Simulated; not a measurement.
Suppose Na2HgSe2 takes space group P6/mmm (No. 191), with Na on 2c; Hg on 1b; Se on 2e.

All numbers below come from an electronic-structure code, DFT PBE, scalar-relativistic, plane waves, PAW. Cutoff 420 eV, Γ-centred mesh, Gaussian smearing, no spin polarisation.

Energies over the elements count from the elements' standard structures at the same level, with no fitted energy shifts. The references include crystalline Hg.

Task: Which cell and coordinates does it relax to?

Result:

Space group P6/mmm (No. 191). a = 4.848 Å, b = 4.848 Å, c = 8.018 Å, α = 90.00°, β = 90.00°, γ = 120.00°
```json
{"atom": "Na", "site": "2c", "symmetry": "-6m2", "x": "0.3333", "y": "0.6667", "z": "0.0000"}
{"atom": "Hg", "site": "1b", "symmetry": "6/mmm", "x": "0.0000", "y": "0.0000", "z": "0.5000"}
{"atom": "Se", "site": "2e", "symmetry": "6mm", "x": "0.0000", "y": "0.0000", "z": "0.1913"}
```

Na has 3 Na at 2.80 Å and 6 Se at 3.19 Å; around Hg lie 2 Se at 2.47 Å; around Se lie 1 Hg at 2.47 Å, 1 Se at 3.07 Å and 6 Na at 3.19 Å. Another local minimum with the same sites may exist.

Task: Where does its energy lie, and is it a metal?

Result: The energy over the elements is −0.571 eV/atom and the gap on the 6×6×4 mesh of the 5-atom cell is 0.92 eV. A negative formation energy is needed for stability but isn't enough: competing phases decide.

The last run used Gaussian smearing of 0.02 eV. Spin–orbit coupling, which can matter for Hg, is left out. Kohn–Sham gaps at this level usually fall short of measured ones. The missing spin–orbit coupling can work the other way here. The reference form of Se is held partly by dispersion forces, which this level lacks. Symmetry constrained the relaxation, so the result can be a saddle point.

Wall-clock times with 5 atoms in the input, where recorded: PBE single point, 4.7 s; PBE cell relaxation (2 runs), 35 to 47 s each. They ran on one thread of Arm Neoverse V1. Launch command: `dft run input.yaml --threads 1 --pin off --max-ram 2048MiB --backend cpu --events-out ev --progress --plain --runs-dir out`. Each time covers all that its run computed. The hosts were shared with other jobs. The program was a development build.
